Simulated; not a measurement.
## perovskite-structured BaThO3

Level of theory: DFT, r²SCAN, scalar-relativistic, no spin polarisation; plane waves to 500 eV with PAW datasets, 6×6×6 k-mesh, Gaussian smearing of 0.05 eV; PAW files: the program's generated set soft_2.

```
Ba Th O
1.0
     4.57441    0.00000    0.00000
     0.00000    4.57441    0.00000
     0.00000    0.00000    4.57441
Ba Th O
1 1 3
Direct
  0.00000 0.00000 0.00000
  0.50000 0.50000 0.50000
  0.00000 0.50000 0.50000
  0.50000 0.50000 0.00000
  0.50000 0.00000 0.50000
```

The compound is reported in the structure type of the start. The ideal cubic cell shuts out tilts of the octahedra, which such structures often take.

The cell has space group Pm-3m (read at 0.01 Å). In it the stress is 0.00, 0.00, 0.00, 0.00, 0.00, 0.00 GPa and the largest force component 0.000 eV/Å. Each change below starts from this cell, without further relaxation. Stress is in GPa, positive in compression, in the order xx, yy, zz, yz, xz, xy; energies are counted from the cell above.

Problem. What happens when atom 3 (O) is moved by 0.05 Å along x?

Solution. The energy changes by 15.8 meV per cell, and the force on it along the shift is -0.633 eV/Å (−F/u = 12.66 eV/Å²). Stress: 0.25, 0.05, 0.05, 0.00, 0.00, 0.00.
| atom | Fx (eV/Å) | Fy | Fz |
| --- | --- | --- | --- |
| Ba1 | 0.041 | 0.000 | 0.000 |
| Th2 | 0.486 | 0.000 | 0.000 |
| O3 | -0.633 | 0.000 | 0.000 |
| O4 | 0.053 | 0.000 | 0.000 |
| O5 | 0.053 | 0.000 | 0.000 |
In a harmonic crystal the energy would rise by −½F·u = ½ × 12.66 × 0.05² eV = 15.8 meV, which matches.

Problem. A single strain component, atoms carried along, gave the stress -0.01, 0.03, -0.01, 0.00, -1.24, 0.00. Which component, and about how large?

Solution. An engineering strain of 3 % in xz; the energy changes by 11.1 meV per cell.

Problem. All atoms and the cell are disturbed at random:
```xyz
5
Lattice="4.5325 0.0306 0.0396 0.0306 4.5450 -0.0012 0.0396 -0.0012 4.6378" Properties=species:S:1:pos:R:3 pbc="T T T"
Ba    0.0071   -0.0268    0.0487
Th    2.2911    2.2311    2.3536
O     0.0630    2.3143    2.3101
O     2.2970    2.3514    0.0215
O     2.2458   -0.0084    2.2804
```
Give the energy change, the stress and the forces.

Solution. 39.3 meV per cell; stress 1.50, 1.16, -2.11, 0.15, -0.73, -0.53 GPa. The gap on the mesh goes from 3.69 eV to 3.58 eV.
| atom | Fx (eV/Å) | Fy | Fz |
| --- | --- | --- | --- |
| Ba1 | 0.032 | -0.306 | 0.113 |
| Th2 | 0.457 | 0.600 | -0.067 |
| O3 | -0.508 | -0.033 | -0.050 |
| O4 | 0.009 | -0.079 | 0.063 |
| O5 | 0.011 | -0.184 | -0.060 |

Kohn–Sham gaps of semilocal functionals lie under measured ones, often by a third or more. For elements this heavy, spin–orbit coupling would shift levels and gaps; it isn't included here.

The oxygen shift probes mainly the Th–O bond: O3 moves along the Th–O–Th line, towards one thorium and away from the next, and most of the reaction falls on Th (0.486 eV/Å) rather than Ba (0.041 eV/Å). Short-range repulsion and overlap of O 2p with the formally empty Th 6d and 5f shells probably account for the stiffness. The small force on Ba doesn't by itself measure a weak Ba–O bond, since this shift is perpendicular to the nearest Ba–O contacts and barely changes their length to first order.

The cell resists the xz shear, and the energy also rises under the random disturbance. The gap narrows there from 3.69 eV to 3.58 eV, but strain and internal displacements act together, so the change can't be assigned to either. The vanishing forces in the starting cell are no evidence of a minimum, because symmetry imposes them on every site; the positive energy changes show only that the structure resists these particular distortions.

Cost: 4 timed runs behind this (r2SCAN single point; inputs of 5 atoms) took 19 to 37 s of wall time each, on 8 threads (processor not recorded). The program was a development build.
